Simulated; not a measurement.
## Calculated with an electronic-structure code: AlN₂, single run

input.yaml:

```yaml
crystal:
  lattice:
    - [3.133087, 0.005545, -0.025511]
    - [-1.561742, 2.661014, 0.024963]
    - [-0.040822, 0.022554, 4.9096]
  atoms:
    - { symbol: Al, position: [0.664576, 0.304017, 0.506215] }
    - { symbol: "N", position: [0.332964, 0.719457, 0.355904], spin: -0.6 }
    - { symbol: "N", position: [0.667117, 0.354597, 0.880661], spin: 1.5 }
kpoints:
  mp_grid: { grid: [7, 7, 4], shift: [0.5, 0.5, 0.5] }
magnetization:
  spin_polarized: true
scf:
  occupations: { method: methfessel_paxton, width: 0.0218 }
hamiltonian:
  pseudopotentials: { kind: paw }
  xc: pbe
  dispersion: d4
basis:
  ecutwfc: 420
output:
  forces: true
  stress: true
  eigenvalues: true
```

Run with:

```bash
dft run input.yaml --threads 1 --pin off --max-ram 2560MiB --backend cpu --events-out ev --progress --plain --runs-dir out
```

Origin of the cell: a cell with a point defect, so it need not be a known compound.

Output (shortened):

```
Pseudopotentials: kind: paw
Pseudopotential: Al, paw, valence charge 3, recommended cutoff 420 eV (normal), Al.paw
Pseudopotential: N, paw, valence charge 5, recommended cutoff 420 eV (normal), N.paw
Functional definition: PBE
  exchange = pbe_x(kappa = kappa, mu = beta*pi^2/3)
  correlation = pbe_c(beta = beta)
Crystal: 3 atoms, lattice volume = 40.971 Å³
Basis set: ecut = 420 eV, 793 PW (Γ), exchange–correlation on 48×48×72 points (8 copies of the dense FFT grid, shifted against one another)
Bands: 12, of which v1, the nominal top of the filled ones, is band 7 counted from 1 (6 counted from 0)
Symmetry: 1 space group operations
Space group: P1 (ITA 1), of the structure as read, at distance tolerance 3.4e-5 Å
Magnetic group: BNS 1.1 (UNI 1), of the structure as read, at distance tolerance 3.4e-5 Å
[… 6 lines left out …]
Initial density: superposition of atomic densities (chi_scale 0.1, normalization cell, long waves kept (reshape's long-wave potential 0.09 eV rms))
Starting moments: Σ|m| = 2.1 μB on 2 of 3 sites
Functional: x = pbe(κ = 0.804, μ = 0.219515), c = pbe(β = 0.066725)
SCF iter   1: F=—  HF=-1303.630070 eV  Δρ=9.47e-2  dr2=1.46e1  dr2_m=2.70e-1  M=1.622 μB ∫|m|=1.644 μB
SCF iter   2: F=—  HF=-1301.834495 eV  S|Δr|=    0.00e0  Δρ=4.17e-2  dr2=1.11e0  dr2_m=1.49e-1  M=1.431 μB ∫|m|=1.770 μB  defer=240
SCF iter   3: F=—  HF=-1301.649881 eV  S|Δr|=    0.00e0  Δρ=2.30e-2  dr2=4.44e-1  dr2_m=7.71e-2  M=1.530 μB ∫|m|=1.742 μB  defer=250
SCF iter   4: F=—  HF=-1301.608418 eV  S|Δr|=    0.00e0  Δρ=1.84e-2  dr2=3.27e-1  dr2_m=5.51e-2  M=1.467 μB ∫|m|=1.723 μB  defer=250
SCF iter   5: F=—  HF=-1301.603732 eV  S|Δr|=    0.00e0  Δρ=1.09e-2  dr2=3.84e-2  dr2_m=3.52e-2  M=1.590 μB ∫|m|=1.796 μB  defer=229
SCF iter   6: F=—  HF=-1301.616814 eV  S|Δr|=    0.00e0  Δρ=9.04e-3  dr2=3.63e-3  dr2_m=2.78e-2  M=1.628 μB ∫|m|=1.809 μB  defer=236
SCF iter   7: F=—  HF=-1301.628102 eV  S|Δr|=    0.00e0  Δρ=7.50e-3  dr2=2.58e-3  dr2_m=2.04e-2  M=1.650 μB ∫|m|=1.798 μB  defer=236
SCF iter   8: F=—  HF=-1301.636718 eV  S|Δr|=    0.00e0  Δρ=7.57e-3  dr2=4.59e-3  dr2_m=1.93e-2  M=1.737 μB ∫|m|=1.831 μB  defer=236
SCF iter   9: F=—  HF=-1301.643867 eV  S|Δr|=    0.00e0  Δρ=6.69e-3  dr2=2.95e-3  dr2_m=1.52e-2  M=1.781 μB ∫|m|=1.841 μB  defer=236
SCF iter  10: F=—  HF=-1301.649011 eV  S|Δr|=    0.00e0  Δρ=5.77e-3  dr2=4.87e-4  dr2_m=1.21e-2  M=1.817 μB ∫|m|=1.857 μB  defer=236
[… 40 lines left out …]
SCF iter  51: F=—  HF=-1301.650238 eV  S|Δr|=    0.00e0  Δρ=1.09e-3  dr2=9.21e-4  dr2_m=1.67e-4  M=1.347 μB ∫|m|=1.925 μB  defer=234
SCF iter  52: F=—  HF=-1301.650080 eV  S|Δr|=    0.00e0  Δρ=9.22e-4  dr2=7.90e-5  dr2_m=2.02e-4  M=1.352 μB ∫|m|=1.918 μB  defer=233
SCF iter  53: F=—  HF=-1301.650312 eV  S|Δr|=    0.00e0  Δρ=4.35e-4  dr2=1.20e-5  dr2_m=6.03e-5  M=1.346 μB ∫|m|=1.924 μB  defer=235
SCF iter  54: F=—  HF=-1301.650228 eV  S|Δr|=    0.00e0  Δρ=2.67e-4  dr2=7.08e-6  dr2_m=1.34e-5  M=1.347 μB ∫|m|=1.926 μB  defer=235
SCF iter  55: F=—  HF=-1301.650261 eV  S|Δr|=    0.00e0  Δρ=1.71e-4  dr2=3.49e-5  dr2_m=3.43e-6  M=1.347 μB ∫|m|=1.927 μB  defer=235
SCF iter  56: F=—  HF=-1301.650264 eV  S|Δr|=    0.00e0  Δρ=7.23e-5  dr2=3.82e-6  dr2_m=1.11e-6  M=1.347 μB ∫|m|=1.928 μB  defer=235
SCF iter  57: F=—  HF=-1301.650265 eV  S|Δr|=    0.00e0  Δρ=3.38e-5  dr2=3.09e-7  dr2_m=3.47e-7  M=1.347 μB ∫|m|=1.928 μB  defer=235
SCF iter  58: F=—  HF=-1301.650265 eV  S|Δr|=    0.00e0  Δρ=1.67e-5  dr2=9.15e-8  dr2_m=5.13e-8  M=1.347 μB ∫|m|=1.929 μB
SCF iter  59: F=—  HF=-1301.650265 eV  S|Δr|=    0.00e0  Δρ=9.03e-6  dr2=2.31e-8  dr2_m=1.44e-8  M=1.347 μB ∫|m|=1.929 μB
SCF iter  60: F=-1301.650265 eV  HF=-1301.650265 eV  S|Δr|=    0.00e0  Δρ=4.41e-6  dr2=9.92e-9  dr2_m=3.42e-9  M=1.347 μB ∫|m|=1.929 μB
SCF 1 converged in 60 iterations: F = -1301.650265 eV  dr2 = 9.92e-9
this state was not tested for a lower state beside it, because cold or Methfessel-Paxton smearing, or corrected tetrahedra, fill the levels in a way that the test cannot read (fill_not_monotonic; see scf.lower_state_search)
SCF converged after 60 iterations
Magnetization: 1.3474 μB (7.1737 up, 5.8263 down)
Absolute magnetization: 1.9304 μB (∫|ρ↑−ρ↓|, with the PAW one-centre terms)
Spin contamination: 0.2823 ħ² per cell (⟨S²⟩ above its minimum at these occupations)
Per-site moments (μB) at R_I (Å): [(-0.001181, 0.714948), (-0.167582, 0.714948), (1.109014, 0.761949)]
Free energy (F): -1301.650265 eV
Harris-Foulkes:  -1301.650265 eV  (|F-HF|=5.80e-9)
Internal energy: -1301.650242 eV  (E = F + TS)
E sigma→0 (E₀):  -1301.650260 eV
Entropy (-TS):   -0.000023 eV (-0.008 meV/atom)
Fermi energy:    2.818464 eV
--- Per-component energies (eV) ---
  E_band       = -30.623727
  E_kinetic    = 274.568051
  E_local      = -470.589759  (includes V_loc(G=0)·N_el)
  E_nonlocal   = 104.691961
  E_hartree    = 138.998374
  E_xc         = -156.230583
  E_vxc        = -176.431459  (∫ρ·V_xc dr)
  E_paw        = -721.004598  (= ΣΔE_a)
  E_vpaw       = -40.860118  (= ΣTr[D̂ρ^β])
  E_aug_tail   = 0.000171  (compensation charges beyond the density's cutoff)
  E_ewald      = -471.531144
  E_disp       = -0.552715  (pairwise vdW)
  E_smearing   = -0.000023  (= −TS)
  Σ components = -1301.650265   (vs F -1301.650265, Δ=0.00e0)
--- Forces (eV/Å), atoms counted from 1 ---
  atom   1  Al    -0.143578     3.505633    -2.814055
  atom   2  N      0.184521    -3.519888     1.822706
  atom   3  N     -0.040957     0.014245     0.991340
  max |Σ_I F_I| component: 1.47e-5 eV/Å
--- Stress (GPa, compression-positive) ---
       -5.524045       2.337041      -1.500139
        2.337076      14.187872      12.108479
       -1.500158      12.108645      -8.463519
  P = ⅓ Tr σ = 0.0668 GPa (0.668 kbar)
```

Caveats: one start, so the magnetic state may not be the lowest; the k mesh is coarse if the cell is a metal.

Time: 17 s on 1 thread of AMD EPYC 9R45 96-Core Processor (Zen 5), on a shared host, peak memory 0.51 GiB, from the program's own first density.
